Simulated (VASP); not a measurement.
## Vibrations of KTaO3 at several levels of theory

How much do the zone-centre frequencies of KTaO3 depend on the functional? The starting structure is a measured crystal structure from the Crystallography Open Database.

Method: Kohn-Sham DFT with plane waves and PAW; LDA, PBEsol, PBE, PBEsol + D3(BJ), r2SCAN and r2SCAN + rVV10, in VASP 6.6.1.

**1. Set-up**

The structure is cubic, space group Pm-3m (No. 221). The conventional cell has a = 3.988 Å, b = 3.988 Å, c = 3.988 Å, α = 90.00°, β = 90.00°, γ = 90.00°. Nearest to Ta lie 6 O at 1.99 Å. Nearest to K lie 12 O at 2.82 Å. O has 2 Ta at 1.99 Å and 4 K at 2.82 Å nearest. Farther neighbours and most contacts between anions are not listed.

As a file:

```xyz
5
Lattice="3.9883 0.0000 0.0000 0.0000 3.9883 0.0000 0.0000 0.0000 3.9883" Properties=species:S:1:pos:R:3 pbc="T T T"
Ta    0.0000    0.0000    0.0000
K     1.9942    1.9942    1.9942
O     0.0000    0.0000    1.9942
O     0.0000    1.9942    0.0000
O     1.9942    0.0000    0.0000
```

**2. Modes with LDA**

LDA, the lowest rung, knows the local density alone. The cell comes from a relaxation at this level, not shown (62.10 Å³).

Contents of INCAR:

```
SYSTEM = KTaO3
PREC = Accurate
ENCUT = 520
EDIFF = 1E-08
NELM = 100
ISMEAR = 0
SIGMA = 0.03
LREAL = .FALSE.
ALGO = Normal
GGA = CA
NBANDS = 25
LORBIT = 11
LWAVE = .FALSE.
LCHARG = .FALSE.
KPAR = 4
IBRION = 8
LEPSILON = .TRUE.
ISIF = 2
```

Contents of POSCAR:

```
KTaO3
1.0
    3.9600151627      0.0000000000      0.0000000000
    0.0000000000      3.9600151627      0.0000000000
    0.0000000000      0.0000000000      3.9600151627
Ta K O
1 1 3
Direct
    0.0000000000      0.0000000000      0.0000000000
    0.5000000000      0.5000000000      0.5000000000
    0.0000000000      0.0000000000      0.5000000000
    0.0000000000      0.5000000000      0.0000000000
    0.5000000000      0.0000000000      0.0000000000
```

Contents of KPOINTS:

```
Automatic mesh
0
Gamma
6 6 6
0 0 0
```

Potentials, in the order of the species: Ta_pv, K_sv and O (LDA family, release 64).

Started as:

```console
$ mpirun -np 4 vasp_std
```

Log:

```text
[banner, memory and clock lines left out]
running    4 mpi-ranks, on    1 nodes
 distrk:  each k-point on    1 cores,    4 groups
 distr:  one band on    1 cores,    1 groups

 POSCAR found type information on POSCAR TaK O
 POSCAR found :  3 types and       5 ions
 LDA part: xc-table for (Slater(with rela. corr.)+CA(PZ))
 , standard interpolation
 POSCAR, INCAR and KPOINTS ok, starting setup
 FFT: planning ... GRIDC
 FFT: planning ... GRID_SOFT
 FFT: planning ... GRID
 WAVECAR not read
 entering main loop
       N       E                     dE             d eps       ncg     rms          rms(c)
DAV:   1     0.329903009911E+03    0.32990E+03   -0.20905E+04  1000   0.154E+03
DAV:   2    -0.333987711151E+02   -0.36330E+03   -0.35355E+03  1172   0.441E+02
DAV:   3    -0.528017773739E+02   -0.19403E+02   -0.19340E+02  1479   0.982E+01
DAV:   4    -0.533026879579E+02   -0.50091E+00   -0.49990E+00  1607   0.114E+01
DAV:   5    -0.533069369031E+02   -0.42489E-02   -0.42475E-02  1373   0.958E-01    0.353E+01
DAV:   6    -0.453861980767E+02    0.79207E+01   -0.38385E+01  1250   0.424E+01    0.142E+01
DAV:   7    -0.451581914790E+02    0.22801E+00   -0.22414E+00  1330   0.963E+00    0.936E+00
DAV:   8    -0.450686549907E+02    0.89536E-01   -0.35895E-01  1276   0.499E+00    0.180E+00
DAV:   9    -0.450590687168E+02    0.95863E-02   -0.28386E-02  1288   0.130E+00    0.238E-01
DAV:  10    -0.450579419163E+02    0.11268E-02   -0.92886E-03  1363   0.656E-01    0.960E-02
DAV:  11    -0.450578784422E+02    0.63474E-04   -0.79178E-04  1386   0.193E-01    0.310E-02
DAV:  12    -0.450578802803E+02   -0.18381E-05   -0.27636E-05  1491   0.402E-02    0.667E-03
DAV:  13    -0.450578797954E+02    0.48482E-06   -0.25583E-06  1286   0.121E-02    0.376E-03
DAV:  14    -0.450578797663E+02    0.29157E-07   -0.23566E-07  1458   0.344E-03    0.103E-03
DAV:  15    -0.450578797648E+02    0.15070E-08   -0.19178E-08  1062   0.124E-03
   1 F= -.45057880E+02 E0= -.45057880E+02  d E =-.246717E-33
 Linear response reoptimize wavefunctions to high precision
DAV:   1    -0.450578797649E+02   -0.90949E-10   -0.45820E-09  1083   0.607E-04
DAV:   2    -0.450578797649E+02   -0.38199E-10   -0.55457E-10   827   0.172E-04
 Linear response G [H, r] |phi>, progress :
  Direction:   1
       N       E                     dE             d eps       ncg     rms
RMM:   1    -0.135016075676E+03   -0.13502E+03    0.71308E+02  1701   0.195E+02
RMM:   2    -0.129259788001E+03    0.57563E+01   -0.31110E+01  1675   0.347E+01
RMM:   3    -0.129785499729E+03   -0.52571E+00   -0.41645E+00  1973   0.741E+00
RMM:   4    -0.129853937947E+03   -0.68438E-01   -0.75798E-01  2164   0.236E+00
RMM:   5    -0.129870225061E+03   -0.16287E-01   -0.20099E-01  2267   0.106E+00
RMM:   6    -0.129876417146E+03   -0.61921E-02   -0.74906E-02  2339   0.531E-01
RMM:   7    -0.129878721567E+03   -0.23044E-02   -0.13356E-02  2375   0.301E-01
RMM:   8    -0.129878433842E+03    0.28772E-03   -0.68595E-03  2407   0.189E-01
RMM:   9    -0.129877914695E+03    0.51915E-03    0.24840E-02  2380   0.130E-01
RMM:  10    -0.129878274719E+03   -0.36002E-03   -0.80058E-03  2321   0.972E-02
RMM:  11    -0.129877766502E+03    0.50822E-03   -0.10647E-02  2260   0.769E-02
RMM:  12    -0.129877284054E+03    0.48245E-03    0.83922E-03  2223   0.646E-02
RMM:  13    -0.129877121671E+03    0.16238E-03    0.87004E-03  2202   0.573E-02
RMM:  14    -0.129876861332E+03    0.26034E-03    0.45685E-03  2215   0.530E-02
RMM:  15    -0.129877106021E+03   -0.24469E-03    0.12332E-02  2222   0.502E-02
RMM:  16    -0.129876993267E+03    0.11275E-03   -0.52725E-03  2235   0.485E-02
RMM:  17    -0.129877146367E+03   -0.15310E-03    0.13658E-02  2242   0.475E-02
RMM:  18    -0.129877034763E+03    0.11160E-03   -0.92764E-03  2252   0.467E-02
 Linear response G [H, r] |phi>, progress :
  Direction:   2
       N       E                     dE             d eps       ncg     rms
RMM:   1    -0.147741852208E+03   -0.14774E+03    0.55564E+02  1682   0.195E+02
RMM:   2    -0.148126912227E+03   -0.38506E+00   -0.34088E+01  1614   0.372E+01
RMM:   3    -0.148708816080E+03   -0.58190E+00   -0.46284E+00  2007   0.857E+00
RMM:   4    -0.148833878347E+03   -0.12506E+00   -0.79596E-01  2207   0.284E+00
RMM:   5    -0.148875188505E+03   -0.41310E-01   -0.15588E-01  2328   0.127E+00
RMM:   6    -0.148888371077E+03   -0.13183E-01   -0.40028E-02  2339   0.629E-01
RMM:   7    -0.148892070439E+03   -0.36994E-02   -0.66206E-03  2418   0.361E-01
RMM:   8    -0.148893322245E+03   -0.12518E-02    0.61524E-03  2429   0.222E-01
RMM:   9    -0.148893851966E+03   -0.52972E-03   -0.33908E-02  2407   0.156E-01
RMM:  10    -0.148894393922E+03   -0.54196E-03    0.24743E-03  2369   0.115E-01
RMM:  11    -0.148894581854E+03   -0.18793E-03    0.57814E-03  2306   0.932E-02
RMM:  12    -0.148895018436E+03   -0.43658E-03   -0.91704E-03  2263   0.792E-02
RMM:  13    -0.148895240171E+03   -0.22173E-03   -0.50000E-03  2249   0.709E-02
RMM:  14    -0.148895435840E+03   -0.19567E-03   -0.78175E-03  2254   0.653E-02
RMM:  15    -0.148895417038E+03    0.18802E-04   -0.97526E-03  2262   0.619E-02
RMM:  16    -0.148895359824E+03    0.57214E-04   -0.54465E-03  2260   0.595E-02
RMM:  17    -0.148895347836E+03    0.11988E-04   -0.61449E-03  2287   0.581E-02
RMM:  18    -0.148895305603E+03    0.42233E-04   -0.23168E-03  2296   0.572E-02
[...]
RMM:   7    -0.306897437159E+00   -0.99242E-05   -0.20757E-05  4198   0.969E-03    0.153E-03
RMM:   8    -0.306895292686E+00    0.21445E-05   -0.11048E-05  4402   0.513E-03    0.916E-04
RMM:   9    -0.306892420036E+00    0.28727E-05    0.50146E-07  4350   0.324E-03    0.764E-04
RMM:  10    -0.306887602052E+00    0.48180E-05   -0.32270E-06  4308   0.239E-03    0.800E-05
RMM:  11    -0.306886886174E+00    0.71588E-06   -0.10627E-07  4479   0.180E-03    0.860E-05
RMM:  12    -0.306886426164E+00    0.46001E-06   -0.37680E-06  4578   0.152E-03    0.667E-05
RMM:  13    -0.306885463222E+00    0.96294E-06    0.16152E-07  4542   0.138E-03    0.575E-05
RMM:  14    -0.306885978844E+00   -0.51562E-06   -0.11596E-06  4593   0.129E-03    0.584E-05
RMM:  15    -0.306885559446E+00    0.41940E-06    0.66491E-07  4635   0.124E-03    0.717E-06
RMM:  16    -0.306885539381E+00    0.20064E-07   -0.60361E-07  4704   0.121E-03    0.871E-06
RMM:  17    -0.306885468402E+00    0.70980E-07    0.10203E-06  4712   0.119E-03    0.733E-06
RMM:  18    -0.306885325776E+00    0.14263E-06   -0.85180E-07  4734   0.118E-03    0.103E-05
RMM:  19    -0.306885405857E+00   -0.80082E-07   -0.46087E-08  4626   0.117E-03    0.107E-05
RMM:  20    -0.306885436261E+00   -0.30404E-07   -0.75583E-07  4544   0.117E-03    0.104E-05
RMM:  21    -0.306885357739E+00    0.78522E-07   -0.47680E-07  4501   0.117E-03    0.123E-05
 first order change of Fermi-energy  -0.64592E-02
 force on displaced ion       2 direction 1 :  -3.940  -0.000   0.000
 Born effective charge ion    2 direction 1 :   1.153   0.000   0.000
 Linear response progress:
  Degree of freedom:   3/  4
       N       E                     dE             d eps       ncg     rms          rms(c)
RMM:   1    -0.365554821008E+00   -0.36555E+00    0.22681E-01  6194   0.264E+00
RMM:   2    -0.359992228753E+00    0.55626E-02   -0.11190E-02  5398   0.458E-01    0.117E-01
RMM:   3    -0.361186814541E+00   -0.11946E-02   -0.20251E-03  5374   0.156E-01    0.578E-02
RMM:   4    -0.362616237419E+00   -0.14294E-02   -0.57563E-04  5361   0.106E-01    0.144E-02
RMM:   5    -0.362681613358E+00   -0.65376E-04   -0.74899E-05  6250   0.305E-02    0.422E-03
RMM:   6    -0.362692179045E+00   -0.10566E-04   -0.14009E-05  6961   0.104E-02    0.236E-03
RMM:   7    -0.362690096053E+00    0.20830E-05   -0.41301E-06  6756   0.518E-03    0.733E-04
RMM:   8    -0.362689474451E+00    0.62160E-06   -0.16773E-06  7203   0.294E-03    0.343E-04
RMM:   9    -0.362691064444E+00   -0.15900E-05   -0.17745E-06  7202   0.192E-03    0.166E-04
RMM:  10    -0.362690486577E+00    0.57787E-06   -0.26216E-07  7320   0.149E-03    0.581E-05
RMM:  11    -0.362690491554E+00   -0.49768E-08   -0.36474E-07  7453   0.126E-03    0.527E-05
RMM:  12    -0.362690551369E+00   -0.59815E-07   -0.10060E-06  7504   0.114E-03    0.172E-05
RMM:  13    -0.362690574530E+00   -0.23161E-07   -0.25630E-07  7567   0.106E-03    0.125E-05
RMM:  14    -0.362690579900E+00   -0.53703E-08   -0.90381E-07  7516   0.101E-03    0.111E-05
RMM:  15    -0.362690593046E+00   -0.13146E-07   -0.10842E-06  7481   0.983E-04    0.586E-06
RMM:  16    -0.362690553231E+00    0.39815E-07   -0.48710E-07  7435   0.962E-04    0.540E-06
RMM:  17    -0.362690538306E+00    0.14925E-07   -0.47569E-07  7411   0.950E-04    0.906E-06
RMM:  18    -0.362690576398E+00   -0.38092E-07   -0.81026E-07  7452   0.942E-04    0.137E-05
RMM:  19    -0.362690580775E+00   -0.43766E-08   -0.82109E-07  7256   0.937E-04    0.141E-05
RMM:  20    -0.362690523793E+00    0.56982E-07   -0.67783E-07  7224   0.934E-04    0.148E-05
RMM:  21    -0.362690555752E+00   -0.31959E-07   -0.57730E-07  7295   0.931E-04    0.123E-05
RMM:  22    -0.362690565586E+00   -0.98342E-08   -0.60327E-07  7298   0.930E-04    0.118E-05
RMM:  23    -0.362690614130E+00   -0.48544E-07   -0.99510E-07  7369   0.928E-04    0.112E-05
RMM:  24    -0.362690578711E+00    0.35419E-07   -0.86749E-07  7286   0.928E-04    0.112E-05
 first order change of Fermi-energy  -0.59676E-01
 force on displaced ion       3 direction 1 :  -4.269   0.000   0.000
 Born effective charge ion    3 direction 1 :  -1.713   0.000   0.000
 Linear response progress:
  Degree of freedom:   4/  4
       N       E                     dE             d eps       ncg     rms          rms(c)
RMM:   1    -0.378498249111E+00   -0.37850E+00    0.29872E-01  3898   0.288E+00
RMM:   2    -0.369369673024E+00    0.91286E-02   -0.11951E-02  3362   0.527E-01    0.202E-01
RMM:   3    -0.370531983162E+00   -0.11623E-02   -0.35669E-03  3195   0.246E-01    0.110E-01
RMM:   4    -0.372279919972E+00   -0.17479E-02   -0.11970E-03  3344   0.152E-01    0.376E-02
RMM:   5    -0.372632352507E+00   -0.35243E-03   -0.12416E-04  3656   0.493E-02    0.555E-03
RMM:   6    -0.372642212152E+00   -0.98596E-05   -0.24205E-05  3967   0.142E-02    0.368E-03
RMM:   7    -0.372618120839E+00    0.24091E-04   -0.56678E-06  3744   0.753E-03    0.917E-04
RMM:   8    -0.372628278052E+00   -0.10157E-04   -0.22444E-06  4042   0.385E-03    0.257E-04
RMM:   9    -0.372628457230E+00   -0.17918E-06   -0.55650E-06  4414   0.222E-03    0.143E-04
RMM:  10    -0.372628511840E+00   -0.54610E-07    0.14743E-06  4412   0.161E-03    0.423E-05
RMM:  11    -0.372627916072E+00    0.59577E-06   -0.54420E-07  4423   0.134E-03    0.259E-05
RMM:  12    -0.372628051951E+00   -0.13588E-06   -0.32090E-07  4617   0.119E-03    0.153E-05
RMM:  13    -0.372628024782E+00    0.27169E-07   -0.36496E-07  4532   0.111E-03    0.853E-06
RMM:  14    -0.372628049961E+00   -0.25179E-07   -0.14684E-07  4554   0.106E-03    0.484E-06
RMM:  15    -0.372628040116E+00    0.98451E-08   -0.28448E-07  4575   0.103E-03    0.428E-06
RMM:  16    -0.372628041023E+00   -0.90662E-09   -0.55393E-07  4580   0.101E-03    0.154E-06
RMM:  17    -0.372628008355E+00    0.32667E-07    0.51047E-07  4481   0.100E-03    0.266E-06
RMM:  18    -0.372628002747E+00    0.56085E-08   -0.66766E-07  4392   0.994E-04    0.177E-06
RMM:  19    -0.372628015117E+00   -0.12370E-07   -0.16956E-07  4367   0.991E-04    0.277E-06
RMM:  20    -0.372628015420E+00   -0.30392E-09   -0.55436E-07  4361   0.988E-04    0.286E-06
RMM:  21    -0.372628068906E+00   -0.53486E-07   -0.24953E-07  4484   0.987E-04    0.278E-06
RMM:  22    -0.372628028027E+00    0.40880E-07   -0.62355E-07  4424   0.985E-04    0.304E-06
 first order change of Fermi-energy   0.44398E-01
 force on displaced ion       3 direction 3 :  -0.000  -0.000 -13.823
 Born effective charge ion    3 direction 3 :   0.000   0.000  -6.606
 Born effective charges drift removed
 Linear response finished
```

Run time: 4 min. Hardware: 4 MPI ranks of AMD EPYC 9R14 (Zen 4), shared host; peak memory 1.8 GiB; 16 min of CPU time.

The logs omit lines about the potential files and the build; timing stands in the text.

[end of part 1 of 4]

[Lines on the potential files, build, host, timing and source positions are cut from VASP's logs without a mark.]

[Logs are printed without paths, hosts, clocks, repeated set-up lines and the standing remarks that a program may print on its own settings, such as how far it seeks lower states.]

[Hosts, paths, dates, database ids (printed as entryN), source tags and the programs' standing remarks are cut or masked in the printed files.]
